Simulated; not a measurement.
Theory: DFT PBE, scalar-relativistic, plane waves, PAW. Settings: cutoff 420 eV, Γ-centred meshes spaced at most about 0.3 Å⁻¹, and about 0.25 Å⁻¹ or finer for metals (2π included), Gaussian smearing. No spin polarisation in the final relaxations.

Each of these unrelaxed guesses is relaxed in cell and atoms within its symmetry. A guess keeps its type if space group and coordination stay and the shape of the cell changes little (axis ratios within about 15 %, angles within 6°); the volume may change.

1. Mg3Zn2O5

```
Mg Zn O
1.0
    -1.64378    1.64378   11.62330
     1.64378   -1.64378   11.62330
     1.64378    1.64378  -11.62330
Mg Zn O
3 2 5
Direct
  0.90000 0.90000 0.00000
  0.50000 0.50000 0.00000
  0.10000 0.10000 0.00000
  0.70000 0.70000 0.00000
  0.30000 0.30000 0.00000
  0.80000 0.80000 0.00000
  0.40000 0.40000 0.00000
  0.00000 0.00000 0.00000
  0.60000 0.60000 0.00000
  0.20000 0.20000 0.00000
```

2. In2BAs3

```
In B As
1.0
     2.52444   -3.93395    0.00000
     2.52444    3.93395    0.00000
     0.00000    0.00000    4.09720
In B As
2 1 3
Direct
  0.83130 0.83130 0.00000
  0.16870 0.16870 0.00000
  0.00000 0.00000 0.00000
  0.00000 0.00000 0.50000
  0.50000 0.50000 0.50000
  0.50000 0.50000 0.00000
```

Problem. Which guesses survive the relaxation?

Solution. Guess 1 keeps its type.

| guess | kept | start group | end group | V start (Å³/atom) | V end | b/a and c/a, end over start | nearest neighbours start | nearest neighbours end |
| --- | --- | --- | --- | --- | --- | --- | --- | --- |
| 1 | yes | I4/mmm | I4/mmm | 12.6 | 9.8 | 1.00, 1.00 | Mg 6, O 6, Zn 6 | Mg 6, O 6, Zn 6 |
| 2 | no | Cmmm | Cmmm | 13.6 | 26.3 | 1.61, 1.21 | As 2/6, B 2, In 1 | As 4, B 6, In 1 |

Neighbours count within 15 % of an atom's shortest distance; end groups are read at 0.02 Å (0.05 Å in metals).

Cells relaxed within their symmetry can be saddle points.

In counts of neighbours, a slash parts the counts of unlike sites.

Of two of the runs behind this (PBE cell relaxation; inputs of 6 to 10 atoms), the shorter took 63 s of wall time and the longer 3 min, on 1 to 4 threads of Intel Xeon at 2.5 GHz (Skylake/Cascade Lake). Launch command of the longer: `dft run input.yaml --threads 1 --pin off --max-ram 2560MiB --backend cpu --events-out ev --progress --plain --runs-dir out`. The hosts were shared with other jobs. The program was a development build.
